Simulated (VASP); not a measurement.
# SrO in VASP: relaxation of the atoms with PBE+D3(BJ)

Aim: the relaxation of the atoms of SrO with PBE+D3(BJ).

Program: VASP 6.6.1. These are calculated values, not measurements. Logs are shortened: lines on timing, memory, paths and dates and some standing lists are left out, and cuts for length are marked.

## 1. Starting point

The cell holds a slab with vacuum, 12 atoms: a = 3.648 Å, b = 3.648 Å, c = 26.896 Å, α = 90.00°, β = 90.00°, γ = 90.00°.

The cell was built by a generator and needn't be a form met in nature.

## 2. Relaxation of the atoms, PBE+D3(BJ)

INCAR reads:

```
  ALGO = Fast
  DIPOL = 0.5 0.5 0.500
  EDIFF = 1E-6
  EDIFFG = -0.01
  ENCUT = 520
  GGA = PE
  IBRION = 2
  IDIPOL = 3
  ISIF = 2
  ISMEAR = 0
  IVDW = 12
  KPAR = 4
  LASPH = True
  LCHARG = False
  LDIPOL = True
  LREAL = False
  LWAVE = False
  NELM = 120
  NSW = 90
  PREC = Accurate
  SIGMA = 0.03
```

KPOINTS reads:

```
k-points
0
Gamma
  7 7 1
```

POSCAR reads:

```
SrO
1.0
    3.6475679200      0.0000000000      0.0000000000
    0.0000000000      3.6475679200      0.0000000000
    0.0000000000      0.0000000000     26.8961000000
Sr O
6 6
Direct
    0.0000000000      0.0000000000      0.2602607800
    0.5000000000      0.5000000000      0.3561564700
    1.0000000000      1.0000000000      0.4520521600
    0.5000000000      0.5000000000      0.5479478400
    1.0000000000      1.0000000000      0.6438435300
    0.5000000000      0.5000000000      0.7397392200
    0.5000000000      0.5000000000      0.2602607800
    0.0000000000      1.0000000000      0.3561564700
    0.5000000000      0.5000000000      0.4520521600
    0.0000000000      1.0000000000      0.5479478400
    0.5000000000      0.5000000000      0.6438435300
    1.0000000000      1.0000000000      0.7397392200
```

Potentials or basis: VASP PAW PBE potentials, release 64 (Sr_sv, O).

On the command line:

```bash
$ cat potpaw_PBE.64/Sr_sv/POTCAR potpaw_PBE.64/O/POTCAR > POTCAR
$ mpirun -np 4 vasp_std > vasp.out
```

OUTCAR:

```text
EDIFF = 1E-6
   EDIFFG = -0.01
   ENCUT = 520
   GGA = PE
   IBRION = 2
   ISIF = 2
   ISMEAR = 0
   IVDW = 12
   LASPH = True
   LREAL = False
   NELM = 120
   NSW = 90
   PREC = Accurate
 IVDW          = 12

 ion  position               nearest neighbor table
   1  0.000  0.000  0.260-   7 2.58   7 2.58   7 2.58   7 2.58   8 2.58   2 3.65   2 3.65   2 3.65
                             2 3.65
   2  0.500  0.500  0.356-   8 2.58   8 2.58   8 2.58   8 2.58   9 2.58   7 2.58   3 3.65   3 3.65
                             1 3.65   3 3.65   1 3.65   1 3.65   3 3.65   1 3.65
   3  0.000  0.000  0.452-  10 2.58   9 2.58   9 2.58   9 2.58   9 2.58   8 2.58   4 3.65   4 3.65
                             4 3.65   4 3.65   2 3.65   2 3.65   2 3.65   2 3.65
   4  0.500  0.500  0.548-   9 2.58  10 2.58  10 2.58  10 2.58  10 2.58  11 2.58   3 3.65   3 3.65
                             3 3.65   3 3.65   5 3.65   5 3.65   5 3.65   5 3.65
   5  0.000  0.000  0.644-  11 2.58  11 2.58  11 2.58  11 2.58  12 2.58  10 2.58   6 3.65   6 3.65
                             4 3.65   6 3.65   4 3.65   4 3.65   6 3.65   4 3.65
   6  0.500  0.500  0.740-  12 2.58  12 2.58  12 2.58  12 2.58  11 2.58   5 3.65   5 3.65   5 3.65
                             5 3.65
   7  0.500  0.500  0.260-   1 2.58   1 2.58   1 2.58   1 2.58   2 2.58
   8  0.000  0.000  0.356-   2 2.58   2 2.58   2 2.58   2 2.58   3 2.58   1 2.58
   9  0.500  0.500  0.452-   4 2.58   3 2.58   3 2.58   3 2.58   3 2.58   2 2.58
  10  0.000  0.000  0.548-   3 2.58   4 2.58   4 2.58   4 2.58   4 2.58   5 2.58
  11  0.500  0.500  0.644-   5 2.58   5 2.58   5 2.58   5 2.58   6 2.58   4 2.58
  12  0.000  0.000  0.740-   6 2.58   6 2.58   6 2.58   6 2.58   5 2.58

  LATTYP: Found a simple tetragonal cell.
 ALAT       =     3.6475679200
 C/A-ratio  =     7.3737077938

  Lattice vectors:

 A1 = (   3.6475679200,   0.0000000000,   0.0000000000)
 A2 = (   0.0000000000,   3.6475679200,   0.0000000000)
 A3 = (   0.0000000000,   0.0000000000,  26.8961000000)

Analysis of symmetry for initial positions (statically):
=====================================================================
 Subroutine PRICEL returns:
 Original cell was already a primitive cell.

 Routine SETGRP: Setting up the symmetry group for a
 simple tetragonal supercell.

 Subroutine GETGRP returns: Found 16 space group operations
 (whereof  8 operations were pure point group operations)
 out of a pool of 16 trial point group operations.

The static configuration has the point symmetry C_4v.
 The point group associated with its full space group is D_4h.

Analysis of symmetry for dynamics (positions and initial velocities):
=====================================================================
 Subroutine PRICEL returns:
 Original cell was already a primitive cell.

 Routine SETGRP: Setting up the symmetry group for a
 simple tetragonal supercell.

 Subroutine GETGRP returns: Found 16 space group operations
 (whereof  8 operations were pure point group operations)
 out of a pool of 16 trial point group operations.

The dynamic configuration has the point symmetry C_4v.
 The point group associated with its full space group is D_4h.

 Subroutine INISYM returns: Found 16 space group operations
 (whereof  8 operations are pure point group operations),
 and found     1 'primitive' translations

----------------------------------------------------------------------------------------

                                     Primitive cell

  volume of cell :     357.8459

  direct lattice vectors                    reciprocal lattice vectors
     3.647567920  0.000000000  0.000000000     0.274155279  0.000000000  0.000000000
     0.000000000  3.647567920  0.000000000     0.000000000  0.274155279  0.000000000
     0.000000000  0.000000000 26.896100000     0.000000000  0.000000000  0.037180112

  length of vectors
     3.647567920  3.647567920 26.896100000     0.274155279  0.274155279  0.037180112

  position of ions in fractional coordinates (direct lattice)
     0.000000000  0.000000000  0.260260780
     0.500000000  0.500000000  0.356156470
     0.000000000  0.000000000  0.452052160
     0.500000000  0.500000000  0.547947840
     0.000000000  0.000000000  0.643843530
     0.500000000  0.500000000  0.739739220
     0.500000000  0.500000000  0.260260780
     0.000000000  0.000000000  0.356156470
     0.500000000  0.500000000  0.452052160
     0.000000000  0.000000000  0.547947840
     0.500000000  0.500000000  0.643843530
     0.000000000  0.000000000  0.739739220

  ion indices of the primitive-cell ions
   primitive index   ion index
                 1           1
                 2           2
                 3           3
                 4           4
                 5           5
                 6           6
                 7           7
                 8           8
                 9           9
                10          10
                11          11
                12          12

----------------------------------------------------------------------------------------

 KPOINTS: k-points

Automatic generation of k-mesh.
 Grid dimensions read from file:
 generate k-points for:    7    7    1

 Generating k-lattice:

  Cartesian coordinates                     Fractional coordinates (reciprocal lattice)
     0.039165040  0.000000000  0.000000000     0.142857143  0.000000000  0.000000000
     0.000000000  0.039165040  0.000000000     0.000000000  0.142857143  0.000000000
     0.000000000  0.000000000  0.037180112     0.000000000  0.000000000  1.000000000

  Length of vectors
     0.039165040  0.039165040  0.037180112

  Shift w.r.t. Gamma in fractional coordinates (k-lattice)
     0.000000000  0.000000000  0.000000000

 Subroutine IBZKPT returns following result:
 ===========================================

 Found     10 irreducible k-points:

 Following reciprocal coordinates:
            Coordinates               Weight
  0.000000  0.000000  0.000000      1.000000
  0.142857  0.000000  0.000000      4.000000
  0.285714  0.000000  0.000000      4.000000
  0.428571  0.000000  0.000000      4.000000
  0.142857  0.142857  0.000000      4.000000
  0.285714  0.142857  0.000000      8.000000
  0.428571  0.142857  0.000000      8.000000
  0.285714  0.285714  0.000000      4.000000
  0.428571  0.285714  0.000000      8.000000
  0.428571  0.428571  0.000000      4.000000
   k-points           NKPTS =     10   k-points in BZ     NKDIM =     10   number of bands    NBANDS=     57
   number of dos      NEDOS =    301   number of ions     NIONS =     12
   total plane-waves  NPLWV = 156800
   dimension x,y,z NGX =    28 NGY =   28 NGZ =  200
   dimension x,y,z NGXF=    56 NGYF=   56 NGZF=  400
   ions per type =               6   6
   NGX,Y,Z   is equivalent  to a cutoff of  12.76, 12.76, 12.36 a.u.
   NGXF,Y,Z  is equivalent  to a cutoff of  25.52, 25.52, 24.72 a.u.
 SYSTEM =  unknown system
   PREC   = accura    normal or accurate (medium, high low for compatibility)
   ISTART =      0    job   : 0-new  1-cont  2-samecut
   ICHARG =      2    charge: 1-file 2-atom 10-const
   ISPIN  =      1    spin polarized calculation?
   LNONCOLLINEAR =      F non collinear calculations
   LSORBIT =      F    spin-orbit coupling
   LASPH  =      T    aspherical Exc in radial PAW
   ENCUT  =  520.0 eV  38.22 Ry    6.18 a.u.   6.78  6.78 50.01*2*pi/ulx,y,z
   NELM   =    120;   NELMIN=  2; NELMDL= -5     # of ELM steps
   EDIFF  = 0.1E-05   stopping-criterion for ELM
   LREAL  =      F    real-space projection
   EDIFFG = -.1E-01   stopping-criterion for IOM
   NSW    =     90    number of steps for IOM
   IBRION =      2    ionic relax: 0-MD 1-quasi-New 2-CG
   NFREE  =      1    steps in history (QN), initial steepest desc. (CG)
   ISIF   =      2    stress and relaxation
   ISYM   =      2    0-nonsym 1-usesym 2-fastsym
   POTIM  = 0.5000    time-step for ionic-motion
   TEBEG  =    0.0;   TEEND  =   0.0 temperature during run
   PSTRESS=    0.0 pullay stress
   NELECT =      96.0000    total number of electrons
   NUPDOWN=      -1.0000    fix difference up-down
   EMIN   =  10.00;   EMAX   =-10.00  energy-range for DOS
   EFERMI =   0.00;   METHOD = LEGACY
   ISMEAR =     0;   SIGMA  =   0.03  broadening in eV -4-tet -1-fermi 0-gaus
   EFERMI_NEDOS =   21; number of points for ismear=-14 and -15
   IALGO  =     68    algorithm
   IMIX   =      4    mixing-type and parameters
     AMIX     =   0.40;   BMIX     =  1.00
     AMIX_MAG =   1.60;   BMIX_MAG =  1.00
  volume/ion in A,a.u.               =      29.82       201.24
  Fermi-wavevector in a.u.,A,eV,Ry     =   1.055844  1.995256 15.167873  1.114807
  Thomas-Fermi vector in A             =   2.191058
   LORBIT       =      0    0 simple, 1 ext, 2 COOP (PROOUT), +10 PAW based schemes
   GGA     = PE    functional components
   LHFCALC =     F    Hartree Fock is set to
   AEXX    =    0.0000 exact exchange contribution
   IVDW    =    12    specifies the selected vdW correction
   LEPSILON=     F    determine dielectric tensor
   LRPA    =     F    only Hartree local field effects (RPA)
 conjugate gradient relaxation of ions
 non-spin polarized calculation
 RMM-DIIS sequential band-by-band and
 Gauss-broadening in eV      SIGMA  =   0.03
  energy-cutoff  :      520.00
  volume of cell :      357.85
 maximum number of plane-waves:      9696
 NGX is ok and might be reduce to    28
   NGX = 13   NGY = 13   NGZ =101

 dipolmoment           0.000000      0.000000     -0.000000 electrons x Angstroem

--------------------------------------- Ionic step        1  -------------------------------------------

 number of electron      96.0000013 magnetization

 Free energy of the ion-electron system (eV)
  ---------------------------------------------------
  ext. energy  EPLUGINS =         0.00000000
  ---------------------------------------------------
  free energy    TOTEN  =       -71.46348475 eV

  energy without entropy =      -71.46348475  energy(sigma->0) =      -71.46348475

------------------------ aborting loop because EDIFF is reached ----------------------------------------

 Edisp (eV)   -2.43763

 E8    (eV) :    -1.2060

  FORCE on cell =-STRESS in cart. coord.  units (eV):
  Direction    XX          YY          ZZ          XY          YZ          ZX
  --------------------------------------------------------------------------------------
  -------------------------------------------------------------------------------------
  Total      -2.48410    -2.48410    -0.96827     0.00000     0.00000     0.00000
  in kB     -11.12201   -11.12201    -4.33521     0.00000     0.00000     0.00000
  external pressure =       -8.86 kB  Pullay stress =        0.00 kB
[... 381 lines left out ...]
  energy  without entropy=      -73.9310491396  energy(sigma->0) =      -73.93104914

--------------------------------------- Ionic step        9  -------------------------------------------

 number of electron      96.0000002 magnetization

 dipolmoment           0.000000      0.000000      0.000000 electrons x Angstroem

 Free energy of the ion-electron system (eV)
  ---------------------------------------------------
  ext. energy  EPLUGINS =         0.00000000
  ---------------------------------------------------
  free energy    TOTEN  =       -71.49247950 eV

  energy without entropy =      -71.49247950  energy(sigma->0) =      -71.49247950

 E-fermi :  -0.2427     XC(G=0):  -6.2485

 val. band max:       -0.4671053673   @ k =   0.0000   0.0000   0.0000
 cond. band min:       1.9870882032   @ k =   0.0000   0.0000   0.0000
 fundamental gap:      2.4541935705
 Fermi energy:        -0.2427215287

 k-point     1 :       0.0000    0.0000    0.0000
  band No.  band energies     occupation
      1     -33.3770      2.00000
      2     -33.3770      2.00000
      3     -33.1304      2.00000
      4     -33.0509      2.00000
      5     -32.8902      2.00000
      6     -32.8865      2.00000
[... 589 lines left out ...]
     56       5.5427      0.00000
     57       5.7912      0.00000

------------------------ aborting loop because EDIFF is reached ----------------------------------------

 vacuum level on the upper side and lower side of the slab       (xc-potential included)        -0.006        -0.006

 Edisp (eV)   -2.43863

 E8    (eV) :    -1.2062

  FORCE on cell =-STRESS in cart. coord.  units (eV):
  Direction    XX          YY          ZZ          XY          YZ          ZX
  --------------------------------------------------------------------------------------
  -------------------------------------------------------------------------------------
  Total      -2.34735    -2.34735    -0.46190     0.00000     0.00000     0.00000
  in kB     -10.50973   -10.50973    -2.06807     0.00000     0.00000     0.00000
  external pressure =       -7.70 kB  Pullay stress =        0.00 kB
[... 27 lines left out ...]
  FREE ENERGIE OF THE ION-ELECTRON SYSTEM (eV)
  ---------------------------------------------------
  free  energy   TOTEN  =       -73.9311092475 eV

  energy  without entropy=      -73.9311092475  energy(sigma->0) =      -73.93110925

 reached required accuracy - stopping structural energy minimisation

 vacuum level on the upper side and lower side of the slab         3.083         3.083
```

Wall time 8.5 min (4 MPI ranks of Intel Xeon 6975P-C (Granite Rapids), shared host); peak memory 0.52 GiB.

What came out:

```yaml
Free_energy: -73.9311 eV
Energy_gained_by_relaxing: 2.5 meV/atom
Ionic_steps: 9
Largest_force_after_relaxing: 0.009 eV/Å
Band_gap_on_the_k_mesh: 2.45 eV, direct
Dispersion_energy_per_atom: -0.203 eV
```

Forces on the atoms (eV/Å):
```
Sr   0.000  0.000  0.009
Sr   0.000  0.000  0.007
Sr   0.000  0.000  0.002
Sr   0.000  0.000 -0.002
Sr   0.000  0.000 -0.007
Sr   0.000  0.000 -0.009
O    0.000  0.000  0.005
O    0.000  0.000  0.009
O    0.000  0.000 -0.003
O    0.000  0.000  0.003
O    0.000  0.000 -0.009
O    0.000  0.000 -0.005
```

Step by step:
```
step  energy change (eV)  largest force (eV/Å)  pressure (GPa)
   1              0.0000                0.3593           -0.89
   2             -0.0148                0.2216           -0.89
   3             -0.0237                0.1544           -0.88
   4             -0.0280                0.0862           -0.85
   5             -0.0293                0.0778           -0.80
   6             -0.0299                0.0153           -0.77
   7             -0.0299                0.0156           -0.77
   8             -0.0299                0.0159           -0.77
   9             -0.0300                0.0091           -0.77
```

Final structure:
```
Sr O
1.0
     3.64757    0.00000    0.00000
     0.00000    3.64757    0.00000
     0.00000    0.00000   26.89610
Sr O
6 6
Direct
  0.00000 0.00000 0.26024
  0.50000 0.50000 0.35558
  0.00000 0.00000 0.45185
  0.50000 0.50000 0.54815
  0.00000 0.00000 0.64442
  0.50000 0.50000 0.73976
  0.50000 0.50000 0.26239
  0.00000 0.00000 0.35453
  0.50000 0.50000 0.45233
  0.00000 0.00000 0.54767
  0.50000 0.50000 0.64547
  0.00000 0.00000 0.73761
```
